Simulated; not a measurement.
Level of theory: DFT PBE, scalar-relativistic, plane waves, PAW. All cells share a 420 eV cutoff and Γ-centred k meshes spaced about 0.3 Å⁻¹ or finer (0.25 for metals, 2π included). No spin polarisation.

Temperature and zero-point effects are left out.

Compare these two cells of MgIr₄C₃, each relaxed at this level.

1.

```cif
data_structure
_symmetry_space_group_name_H-M 'I4/mmm'
_symmetry_Int_Tables_number 139
_cell_length_a 6.5516
_cell_length_b 6.5516
_cell_length_c 5.9974
_cell_angle_alpha 90.000
_cell_angle_beta 90.000
_cell_angle_gamma 90.000
_cell_volume 257.43
loop_
_atom_site_label
_atom_site_type_symbol
_atom_site_symmetry_multiplicity
_atom_site_Wyckoff_symbol
_atom_site_fract_x
_atom_site_fract_y
_atom_site_fract_z
_atom_site_occupancy
Mg1 Mg 2 b 0.00000 0.00000 0.50000 1
Ir1 Ir 8 i 0.69693 0.00000 0.00000 1
C1 C 4 d 0.00000 0.50000 0.25000 1
C2 C 2 a 0.00000 0.00000 0.00000 1
```

2.

```cif
data_structure
_symmetry_space_group_name_H-M 'P-6m2'
_symmetry_Int_Tables_number 187
_cell_length_a 3.0268
_cell_length_b 3.0268
_cell_length_c 12.5318
_cell_angle_alpha 90.000
_cell_angle_beta 90.000
_cell_angle_gamma 120.000
_cell_volume 99.43
loop_
_atom_site_label
_atom_site_type_symbol
_atom_site_symmetry_multiplicity
_atom_site_Wyckoff_symbol
_atom_site_fract_x
_atom_site_fract_y
_atom_site_fract_z
_atom_site_occupancy
Mg1 Mg 1 e 0.66667 0.33333 0.00000 1
Ir1 Ir 2 g 0.00000 0.00000 0.18447 1
Ir2 Ir 2 g 0.00000 0.00000 0.60174 1
C1 C 1 f 0.66667 0.33333 0.50000 1
C2 C 2 h 0.33333 0.66667 0.26361 1
```

Question: Which would you expect to be lower, and how large is the difference?

Answer: Cell 2 is lower, by 29 meV/atom. Cell 1 has space group I4/mmm (No. 139), 16.1 Å³/atom and no gap on its mesh; cell 2 has space group P-6m2 (No. 187), 12.4 Å³/atom and no gap. Counting C atoms around Ir and Mg (those within 1.25 times the shortest such distance or 1.15 times the sum of covalent radii, 1.27 where that leaves under three; a plus sign parts nearer from farther groups; the shortest distance is added where it exceeds 1.18 times the sum of covalent radii; a slash parts the counts of unlike sites), cell 1 has Mg 2+8 from 3.0 Å, Ir 3 and cell 2 has Mg 6 from 3.7 Å, Ir 3/3+3. The denser one is the lower, and pressure would at first widen the difference. Even the lower one lies +0.60 eV/atom against the reference forms of the elements (uncorrected), so neither is stable at this level. Both come from trial cells of a structure search, whose lowest cell (P4mm, 16.0 Å³/atom) lies 41 meV/atom below the lower of the two.

The k mesh leaves some 4 meV/atom of noise in the energy of each metallic cell. These runs have no spin–orbit coupling, which can matter for Ir. Trial moments fell under 0.15 μB along the way in I4/mmm and P-6m2; another start might hold them. Cells relaxed within their symmetry can be saddle points. Some candidate types were left out of the draw beforehand, so a known form may be missing.

Wall time of the runs with 8 atoms in the input, where recorded: PBE single point (2 runs), 13 to 16 s each; PBE cell relaxation (3 runs), 77 s to 2.7 min each. They ran on one thread of Intel Xeon Platinum 8488C (Sapphire Rapids). Launch command: `dft run input.yaml --threads 1 --pin off --max-ram 2560MiB --backend cpu --events-out ev --progress --plain --runs-dir out`. Each time covers all that its run computed. The hosts were shared with other jobs. The program was a development build.
